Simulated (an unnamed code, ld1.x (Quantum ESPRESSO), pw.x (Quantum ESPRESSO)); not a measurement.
Equation-of-state test of one TM potential (Re (Z = 75))

Re (Z = 75), norm-conserving Troullier–Martins (Kleinman–Bylander form), made with ld1.x (Quantum ESPRESSO) 7.5 (PBE, scalar-relativistic). Core [Xe] 4f14, reference 5d5 6s1.5 6p0 (charge +0.5). Waves: 6s (bound): rc 2.45 bohr; 5d (bound): rc 1.75 bohr; 6p (bound, empty): rc 3.65 bohr. Local part: the p channel. Core correction: none.

Crystal test: bcc Re in pw.x 7.5, no spin, 15³ k-points, Fermi–Dirac smearing 0.01 Ry, cutoffs 50/200 Ry. The reference is all-electron LAPW (unnamed code) with the same functional, mesh and smearing; V0 and B0 come from Birch–Murnaghan fits to the pressures at five volumes. Errors are pseudo minus all-electron; Δ is the rms difference of the E(V) curves that follow from these fits, minima aligned, over ±6 % about the mean V0. Mesh and smearing are coarse, so the numbers serve the comparison and aren't converged zero-temperature values; the lattice is a test structure that the element need not adopt.

```
V (Å³/atom)  P all-electron (GPa)  P pseudo (GPa)
     14.327                 21.30           77.17
     14.704                 10.39           60.94
     15.081                  0.89           46.71
     15.458                 -7.39           34.21
     15.835                -14.60           23.24
```

All-electron: a0 = 3.115 Å (V0 = 15.12 Å³/atom), B0 = 350.4 GPa.

Pseudopotential: mean pressure error (GPa): +46.34. The pressure does not cross zero within the volumes sampled, so no fit is given. The largest radius (3.65 bohr) exceeds half the bond length (2.55 bohr), so the spheres overlap, which is one possible source of error among others. This is a poor potential for the solid.

**Question.** At the middle volume, how do free energy and pressure move when the wave cutoff is lowered (ecutrho kept at four times it)?

**Answer.**

```csv
cutoff (Ry),shift of F (meV/atom),shift of P (GPa)
22,+2080.2,-85.37
30,+159.3,-11.69
40,+2.0,-0.05
```

Input at the middle volume:

```
&control
  calculation='scf', prefix='x', pseudo_dir='./', outdir='./tmp', tstress=.true., disk_io='none'
/
&system
  ibrav=0, nat=1, ntyp=1, ecutwfc=50, ecutrho=200, nbnd=11,
  occupations='smearing', smearing='fd', degauss=0.01
/
&electrons
  conv_thr=1e-09, mixing_beta=0.4, electron_maxstep=70
/
ATOMIC_SPECIES
Re 1.0 Re.UPF
CELL_PARAMETERS angstrom
  -1.55640774 1.55640774 1.55640774
  1.55640774 -1.55640774 1.55640774
  1.55640774 1.55640774 -1.55640774
ATOMIC_POSITIONS crystal
Re 0.0000 0.0000 0.0000
K_POINTS automatic
15 15 15 0 0 0
```

```bash
pw.x < Re.scf.in > Re.scf.out
```

Lines of the output:

```
Message from routine setup:
     using ibrav=0 with symmetry is DISCOURAGED, use correct ibrav instead
     lattice parameter (alat)  =       5.0943  a.u.
     unit-cell volume          =     101.7716 (a.u.)^3
     number of electrons       =         7.00
     number of Kohn-Sham states=           11
     kinetic-energy cutoff     =      50.0000  Ry
     charge density cutoff     =     200.0000  Ry
     scf convergence threshold =      1.0E-09
     Exchange-correlation= PBE
     number of k points=   120  Fermi-Dirac smearing, width (Ry)=  0.0100
     iteration #  1     ecut=    50.00 Ry     beta= 0.40
     total energy              =     -22.09972216 Ry
     estimated scf accuracy    <       0.07333920 Ry
     iteration #  2     ecut=    50.00 Ry     beta= 0.40
     total energy              =     -22.09686565 Ry
     estimated scf accuracy    <       0.01435549 Ry
     iteration #  3     ecut=    50.00 Ry     beta= 0.40
     total energy              =     -22.09889704 Ry
     estimated scf accuracy    <       0.00024657 Ry
     iteration #  4     ecut=    50.00 Ry     beta= 0.40
     total energy              =     -22.09893698 Ry
     estimated scf accuracy    <       0.00002255 Ry
     iteration #  5     ecut=    50.00 Ry     beta= 0.40
     total energy              =     -22.09894099 Ry
     estimated scf accuracy    <       0.00000041 Ry
     iteration #  6     ecut=    50.00 Ry     beta= 0.40
     total energy              =     -22.09894108 Ry
     estimated scf accuracy    <          2.5E-09 Ry
     iteration #  7     ecut=    50.00 Ry     beta= 0.40
     the Fermi energy is    18.0451 ev
!    total energy              =     -22.09894108 Ry
     estimated scf accuracy    <          2.0E-11 Ry
     smearing contrib. (-TS)   =      -0.00523963 Ry
     The total energy is F=E-TS. E is the sum of the following terms:
     one-electron contribution =      12.90500926 Ry
     hartree contribution      =       0.49711250 Ry
     xc contribution           =      -5.18108992 Ry
     ewald contribution        =     -30.31473329 Ry
     convergence has been achieved in   7 iterations
          total   stress  (Ry/bohr**3)                   (kbar)     P=      467.06
     Message from routine punch:
     Nothing written, as per user request (disk_io='none')
```

The run at the middle volume (120 k-points, 7 iterations) took about 7.7 s on one core of a shared host (Neoverse-V1, 32 threads, 247 GiB, load 20).
